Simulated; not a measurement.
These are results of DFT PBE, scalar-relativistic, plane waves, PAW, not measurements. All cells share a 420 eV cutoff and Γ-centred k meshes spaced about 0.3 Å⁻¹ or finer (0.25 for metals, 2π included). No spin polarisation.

Structures of BeCd4Te, relaxed with PBE:

A.

```cif
data_structure
_symmetry_space_group_name_H-M 'Cmmm'
_symmetry_Int_Tables_number 65
_cell_length_a 8.9685
_cell_length_b 9.1062
_cell_length_c 4.1353
_cell_angle_alpha 90.000
_cell_angle_beta 90.000
_cell_angle_gamma 90.000
_cell_volume 337.72
loop_
_atom_site_label
_atom_site_type_symbol
_atom_site_symmetry_multiplicity
_atom_site_Wyckoff_symbol
_atom_site_fract_x
_atom_site_fract_y
_atom_site_fract_z
_atom_site_occupancy
Be1 Be 2 c 0.50000 0.00000 0.50000 1
Cd1 Cd 4 h 0.76115 0.00000 0.50000 1
Cd2 Cd 4 i 0.50000 0.16961 0.00000 1
Te1 Te 2 a 0.00000 0.00000 0.00000 1
```

B.

```cif
data_structure
_symmetry_space_group_name_H-M 'P4/nmm:1'
_symmetry_Int_Tables_number 129
_cell_length_a 3.8746
_cell_length_b 3.8746
_cell_length_c 21.1736
_cell_angle_alpha 90.000
_cell_angle_beta 90.000
_cell_angle_gamma 90.000
_cell_volume 317.87
loop_
_atom_site_label
_atom_site_type_symbol
_atom_site_symmetry_multiplicity
_atom_site_Wyckoff_symbol
_atom_site_fract_x
_atom_site_fract_y
_atom_site_fract_z
_atom_site_occupancy
Be1 Be 2 a 0.50000 0.50000 0.00000 1
Cd1 Cd 2 c 0.50000 0.00000 0.24498 1
Cd2 Cd 2 c 0.50000 0.00000 0.39277 1
Cd3 Cd 2 c 0.00000 0.50000 0.30851 1
Cd4 Cd 2 c 0.00000 0.50000 0.45968 1
Te1 Te 2 c 0.50000 0.00000 0.92698 1
```

C.

```cif
data_structure
_symmetry_space_group_name_H-M 'P3m1'
_symmetry_Int_Tables_number 156
_cell_length_a 3.8080
_cell_length_b 3.8080
_cell_length_c 11.6342
_cell_angle_alpha 90.000
_cell_angle_beta 90.000
_cell_angle_gamma 120.000
_cell_volume 146.10
loop_
_atom_site_label
_atom_site_type_symbol
_atom_site_symmetry_multiplicity
_atom_site_Wyckoff_symbol
_atom_site_fract_x
_atom_site_fract_y
_atom_site_fract_z
_atom_site_occupancy
Be1 Be 1 b 0.33333 0.66667 0.08479 1
Cd1 Cd 1 c 0.66667 0.33333 0.24150 1
Cd2 Cd 1 a 0.00000 0.00000 0.42275 1
Cd3 Cd 1 b 0.33333 0.66667 0.60094 1
Cd4 Cd 1 c 0.66667 0.33333 0.77807 1
Te1 Te 1 a 0.00000 0.00000 0.99894 1
```

With PBE the energies per atom relative to A are: B −170 meV, C −100 meV.

**Question.** Does r2SCAN, as single points on these cells at 500 eV, keep the order?

**Answer.** The order stays B < C < A.

```json
{"cell": "A", "group": "Cmmm", "coarse PBE screen (meV/atom, to 10)": "0", "PBE, fine mesh (meV/atom)": "0", "r2SCAN at the PBE cell (meV/atom)": "0", "r2SCAN pressure (GPa)": "-1.1", "gap PBE (eV)": "0.00", "gap r2SCAN (eV)": "0.00"}
{"cell": "B", "group": "P4/nmm", "coarse PBE screen (meV/atom, to 10)": "-140", "PBE, fine mesh (meV/atom)": "-170", "r2SCAN at the PBE cell (meV/atom)": "-159", "r2SCAN pressure (GPa)": "-1.3", "gap PBE (eV)": "0.00", "gap r2SCAN (eV)": "0.00"}
{"cell": "C", "group": "P3m1", "coarse PBE screen (meV/atom, to 10)": "-80", "PBE, fine mesh (meV/atom)": "-100", "r2SCAN at the PBE cell (meV/atom)": "-89", "r2SCAN pressure (GPa)": "-1.2", "gap PBE (eV)": "0.00", "gap r2SCAN (eV)": "0.00"}
```

Energies count from A, gaps are read on the mesh, and pressure is positive in compression.

These runs have no spin–orbit coupling, which can matter for Te. Cells relaxed within their symmetry can be saddle points.

Wall time of the runs, where recorded: r2SCAN single point (3 runs, 6 to 12 atoms), 28 to 64 s each on one thread; PBE cell relaxation (3 runs, 6 to 12 atoms), 84 s to 5.1 min each on one thread; PBE phonon run, 11 min on 3 threads. They ran on Intel Xeon 6975P-C (Granite Rapids). Launch command of the longest: `dft run input.yaml --threads 3 --pin off --max-ram 7680MiB --backend cpu --events-out ev --progress --plain --runs-dir out`. This isn't a like-for-like benchmark. The hosts were shared, and the program was a development build.
